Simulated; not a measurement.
AlBW single point

The input, for the program (plane waves, PAW):

```yaml
crystal:
  lattice:
    - [3.381968, 0.033454, 0.098908]
    - [1.618332, -6.978287, 0.198161]
    - [-0.095831, 0.066344, -3.110515]
  atoms:
    - { symbol: W, position: [0.923348, 0.203811, 0.735748] }
    - { symbol: W, position: [0.101167, 0.849125, 0.259978] }
    - { symbol: Al, position: [0.303003, 0.3739, 0.209974] }
    - { symbol: Al, position: [0.631455, 0.588414, 0.774718] }
    - { symbol: B, position: [0.440939, 0.083347, 0.248511] }
    - { symbol: B, position: [0.586679, 0.902891, 0.674006] }
kpoints:
  mp_grid: { grid: [6, 3, 6], shift: [0.0, 0.5, 0.0] }
magnetization:
  spin_polarized: false
scf:
  occupations: { method: fermi_dirac }
  lower_state_search: "off"
  max_iter: 200
hamiltonian:
  pseudopotentials: { kind: paw }
  xc: pbesol
basis:
  ecutwfc: 420
  fft_grid_basis: typed
output:
  forces: true
  stress: true
  eigenvalues: true
  bader: true
  populations: true
  elf: true
  write_potential: true
  volumetric_format: npy
  dos:
    e_range: [-12, 8]
    de: 0.05
    projected: { site_lists: { Al: [Al], B: [B], W: [W] } }
  write_density: true
checkpoint:
  read: saved_state
```

Run as

```sh
dft run input.yaml --threads 2 --pin off --max-ram 2560MiB --backend cpu --events-out ev --progress --plain --runs-dir out
```

The run starts from an earlier solution of this cell. 

Excerpt of what it printed:

```
Pseudopotentials: kind: paw
Pseudopotential: W, paw, valence charge 14, recommended cutoff 420 eV (normal), W.paw
Pseudopotential: Al, paw, valence charge 3, recommended cutoff 420 eV (normal), Al.paw
Pseudopotential: B, paw, valence charge 3, recommended cutoff 420 eV (normal), B.paw
Functional definition: PBEsol
  exchange = pbesol_x
  correlation = pbesol_c
Crystal: 6 atoms, lattice volume = 73.477 Å³
Basis set: ecut = 420 eV, 1437 PW (Γ), exchange–correlation on 48×96×48 points (8 copies of the dense FFT grid, shifted against one another)
Bands: 26, of which v1, the nominal top of the filled ones, is band 20 counted from 1 (19 counted from 0)
Symmetry: 1 space group operations
Space group: P1 (ITA 1), of the structure as read, at distance tolerance 4.2e-5 Å
k-points: 56 of 108 (time reversal used)
Initial density: read from a saved state, or passed on in memory by an earlier SCF of this step, an earlier step, the calling program or the single point that the run made first
Functional: x = pbesol(κ = 0.804, μ = 0.1235), c = pbesol(β = 0.046)
SCF iter   1: F=—  Δρ=7.29e-4  dr2=8.59e-4
SCF iter   2: F=—  Δρ=3.91e-4  dr2=3.34e-4
SCF iter   3: F=—  Δρ=5.59e-5  dr2=7.75e-6
SCF iter   4: F=—  Δρ=1.41e-5  dr2=1.06e-7
SCF iter   5: F=-21867.3509 eV  Δρ=1.97e-6  dr2=2.31e-9
SCF iter   6: F=-21867.3509 eV  Δρ=3.22e-7  dr2=1.12e-10
Free energy (F): -21867.3509 eV
Harris-Foulkes:  -21867.3509 eV  (|F-HF|=6.91e-11)
Internal energy: -21867.3166 eV  (E = F + TS)
E sigma→0 (E₀):  -21867.3338 eV
Entropy (-TS):   -0.0342 eV (-5.707 meV/atom)
Fermi energy:    15.4156 eV
--- Per-component energies (eV) ---
  E_band       = -254.8660
  E_kinetic    = 1051.5135
  E_local      = -2537.1658  (includes V_loc(G=0)·N_el)
  E_nonlocal   = 51.4570
  E_hartree    = 1031.9494
  E_xc         = -676.1369
  E_vxc        = -615.5425  (∫ρ·V_xc dr)
  E_paw        = -17934.1220  (= ΣΔE_a)
  E_vpaw       = -269.0265  (= ΣTr[D̂ρ^β])
  E_aug_tail   = -0.0001  (compensation charges beyond the density's cutoff)
  E_ewald      = -2855.3230
  E_core_change = 0.5113  (= ΣΔE_core)
  E_smearing   = -0.0342  (= −TS)
--- Forces (eV/Å), atoms counted from 1 ---
  atom   1  W     -2.1496     2.6795     0.3949
  atom   2  W     -1.0009     1.5986     2.5757
  atom   3  Al     0.9829    -3.4684    -1.5029
  atom   4  Al     1.0543    -0.6827     0.3777
  atom   5  B      0.7490     1.5322     0.2877
  atom   6  B      0.3643    -1.6591    -2.1331
--- Stress (GPa, compression-positive) ---
       -6.9407      -9.0902      -7.9213
       -9.0902       5.0948       9.3394
       -7.9213       9.3394      -1.1506
  P = ⅓ Tr σ = -0.9989 GPa (-9.989 kbar)
--- Löwdin populations: 6 sites ---
  site symbol       q [e]
     0      W     13.6006
     1      W     13.4477
     2     Al      2.9095
     3     Al      2.8739
     4      B      3.4928
     5      B      3.4614
  spilling = 0.0054 (of n_electrons = 40.0000)
```

Origin: a strained cell with displaced atoms, so it need not be a known compound. Caveats: the k mesh is coarse if the cell is a metal; atoms or cell far from equilibrium.

Timing: the run behind this (6 atoms in its input) needed 1.7 min of wall time on 2 threads (processor not recorded). The program was a development build.
